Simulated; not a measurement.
## Band gap by rung: wurtzite alloy of ZnO and MgO (43 of 96 Zn sites exchanged), 192 atoms

Calculated with an electronic-structure code (PAW, plane waves). The quasirandom cell (share of MgO: 0.448) was relaxed with PBEsol at the single k point (½, ½, ½) (cell lengths and atoms (angles held); 17 s on NVIDIA GB300): a = 12.993 Å, b = 16.910 Å, c = 10.335 Å, α = 90.00°, β = 90.00°, γ = 90.00°. Gaps are single points on those atoms at Γ of the supercell, for fixed nuclei.

Measured:

- Mg0.45Zn0.55O: 4.42 eV at 300 K; direct optical gap from Tauc plot of absorption, x = 0.45 (Electrically driven deep ultraviolet MgZnO lasers at room temperature, 2017)

Question: Estimate the gaps by PBE, r²SCAN, HSE06, their order, and how far each misses.

Answer: By rung:

| level of theory | gap (eV) | less 4.42 eV measured | wall time, shared host |
| --- | --- | --- | --- |
| PBE | 1.84 | -2.58 | 8.8 s on NVIDIA GB300 |
| r²SCAN | 2.33 | -2.09 | 14 s on NVIDIA GB300 |
| HSE06 | 3.57 | -0.85 | 3.9 min on NVIDIA GB300 |

HSE06: nearest, off by 0.85 eV. Films of this composition can hold two phases, and the source doesn't settle which was measured.

Temperature, zero-point motion and excitons are missing from all rungs, the cell holds one arrangement of the atoms, and its composition can differ a little from the sample's, whose structure and strain the source doesn't always state; a miss isn't the functional's alone.
